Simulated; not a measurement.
Structure search for GaSe5

Theory: DFT PBE, scalar-relativistic, plane waves, PAW. Settings: cutoff 420 eV, Γ-centred meshes spaced at most about 0.3 Å⁻¹, and about 0.25 Å⁻¹ or finer for metals (2π included), Gaussian smearing. No spin polarisation.

Energies over the elements count from the elements' standard structures at the same level, with no fitted energy shifts.

These are static total energies at zero pressure. The comparison covers the computed candidates alone. Weakly bound directions are ill-defined at this level, which has no dispersion term (P-6m2, P6/mmm at 41.2 Å³/atom), and this can change margins and order among such cells. In P-6m2, P-62m, P6/mmm at 26.9 Å³/atom, P6/mmm at 41.2 Å³/atom, F-43m an odd number of electrons in the primitive cell allows no gap without spin; a larger cell or a magnetic state could open one. The reference form of Se is held partly by dispersion forces, which this level lacks.

Invented guesses were relaxed alike, and ends that match in structure were merged. ΔE counts from the first row. Coordination counts Se atoms around Ga (those within 1.25 times the shortest such distance or 1.15 times the sum of covalent radii, 1.27 where that leaves under three; the shortest distance is added where it exceeds 1.18 times the sum of covalent radii). The ends were matched against large subsets of the Crystallography Open Database and the Materials Project, so a missing match doesn't prove that a structure is unreported.

```csv
#,reached from,type and space group,atoms,Å³/atom,coordination,ΔE (meV/atom),gap on mesh (eV),in databases
1,Mg5Cd type (P-6m2),P-6m2 (No. 187),6,22.5,Ga 6,0,0.00,no match
2,Hf5Sc type (P-62m),P-62m (No. 189),6,22.2,Ga 6,65,0.00,no match
3,ScNi5 type (P6/mmm),P6/mmm (No. 191),6,26.9,Ga 18 from 4.0 Å,180,0.00,no match
4,random cell,P6/mmm (No. 191),6,41.2,Ga 2,356,0.00,no match
5,HoCu5 type (F-43m),F-43m (No. 216),6,22.6,Ga 16 from 3.4 Å,403,0.00,no match
```

The lowest: Space group P-6m2 (No. 187), hexagonal, a = 3.718 Å, c = 11.264 Å. Around Ga lie 6 Se at 2.66 Å; Se on a site of symmetry 3m is surrounded by 3 Ga at 2.66 Å and 4 Se at 3.14–3.15 Å; around Se on a second site of symmetry 3m lie 3 Se at 2.78 Å and 3 Se at 3.14 Å; Se on a site of symmetry -6m2 is surrounded by 6 Se at 2.78 Å. Its energy over the elements is +0.14 eV/atom. It can't be a ground state, since the elements alone are lower. An observed structure of this formula, if there is one, may be missing.

Space group P-6m2 (No. 187). a = 3.718 Å, b = 3.718 Å, c = 11.264 Å, α = 90.00°, β = 90.00°, γ = 120.00°
| atom | site | symmetry | x | y | z |
| --- | --- | --- | --- | --- | --- |
| Ga | 1a | -6m2 | 0.0000 | 0.0000 | 0.0000 |
| Se | 2i | 3m. | 0.6667 | 0.3333 | 0.8603 |
| Se | 2g | 3m. | 0.0000 | 0.0000 | 0.6568 |
| Se | 1f | -6m2 | 0.6667 | 0.3333 | 0.5000 |

The second: Space group P-62m (No. 189), hexagonal, a = 6.428 Å, c = 3.725 Å. Ga has 6 Se at 2.80 Å; Se on a site of symmetry m2m has 2 Ga at 2.80 Å and 4 Se at 2.86 Å; Se on a site of symmetry -6 has 6 Se at 2.86 Å. Counting Se atoms around Ga, the first and the second both have Ga 6. Cells relaxed within their symmetry can be saddle points.

Space group P-62m (No. 189). a = 6.428 Å, b = 6.428 Å, c = 3.725 Å, α = 90.00°, β = 90.00°, γ = 120.00°
| atom | site | symmetry | x | y | z |
| --- | --- | --- | --- | --- | --- |
| Ga | 1b | -62m | 0.0000 | 0.0000 | 0.5000 |
| Se | 3f | m2m | 0.6740 | 0.0000 | 0.0000 |
| Se | 2d | -6.. | 0.3333 | 0.6667 | 0.5000 |

Some candidate types were left out of the draw beforehand, so a known form may be missing.
